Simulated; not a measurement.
Below is a relaxed structure of NaAgPtC₆N₆. The cell was found from a structure generator's guess, not taken from experiment.

Theory: DFT PBE, scalar-relativistic, plane waves, PAW. Cutoff 420 eV, Γ-centred mesh, Gaussian smearing, no spin polarisation.

```
Na Ag Pt C N
1.0
     0.00000    5.61422    5.61422
     5.61422    0.00000    5.61422
     5.61422    5.61422    0.00000
Na Ag Pt C N
1 1 1 6 6
Direct
  0.75000 0.75000 0.75000
  0.00000 0.00000 0.00000
  0.50000 0.50000 0.50000
  0.78336 0.21664 0.21664
  0.78336 0.78336 0.21664
  0.21664 0.78336 0.21664
  0.21664 0.78336 0.78336
  0.21664 0.21664 0.78336
  0.78336 0.21664 0.78336
  0.67874 0.32126 0.32126
  0.67874 0.67874 0.32126
  0.32126 0.67874 0.32126
  0.32126 0.67874 0.67874
  0.32126 0.32126 0.67874
  0.67874 0.32126 0.67874
```

The zero of energy is the elements' standard structures at the same level (N₂ as a molecule); no fitted shifts are applied.

**Question.** What space group does it have?

**Answer.** F-43m (No. 216). Conventional cell: a = 11.228 Å. Around Na lie 12 C at 3.99 Å and 12 N at 4.05 Å (long contacts); Ag has 6 C at 2.43 Å; around Pt lie 6 N at 2.01 Å; C is surrounded by 1 N at 1.17 Å, 1 Ag at 2.43 Å, 1 Pt at 3.18 Å, 4 C at 3.44 Å, 4 N at 3.76 Å and 2 Na at 3.99 Å; around N lie 1 C at 1.17 Å, 1 Pt at 2.01 Å, 4 N at 2.84 Å, 1 Ag at 3.61 Å, 4 C at 3.76 Å, 1 N at 4.01 Å and 2 Na at 4.05 Å.

**Question.** How far does it lie from the elements in energy?

**Answer.** +0.659 eV/atom. It can't be a ground state, since the elements alone are lower.

**Question.** Is it a metal?

**Answer.** No, the gap on the 4×4×4 mesh is 1.22 eV.

**Question.** From what recipe could a structure generator have reached it?

**Answer.** One such recipe: cyanide-bridged rock-salt net of two metals, 1 guest cations a cell (F-43m, No. 216). Other recipes can lead to the same cell.

The last run used a 4×4×4 mesh for its 15-atom cell and Gaussian smearing of 0.02 eV. These runs have no spin–orbit coupling, which can matter for Pt. Kohn–Sham gaps at this level usually fall short of measured ones. The reference form of C is held partly by dispersion forces, which this level lacks. Symmetry constrained the relaxation, so the result can be a saddle point.

Wall time of the runs with 15 atoms in the input, where recorded: PBE single point, 12 s; PBE cell relaxation (2 runs), 58 s to 2.2 min each. They ran on one thread of Arm Neoverse V2. Launch command: `dft run input.yaml --threads 1 --pin off --max-ram 2560MiB --backend cpu --events-out ev --progress --plain --runs-dir out`. The times give a sense of scale, and aren't a controlled comparison. The hosts were shared, and the program was a development build.
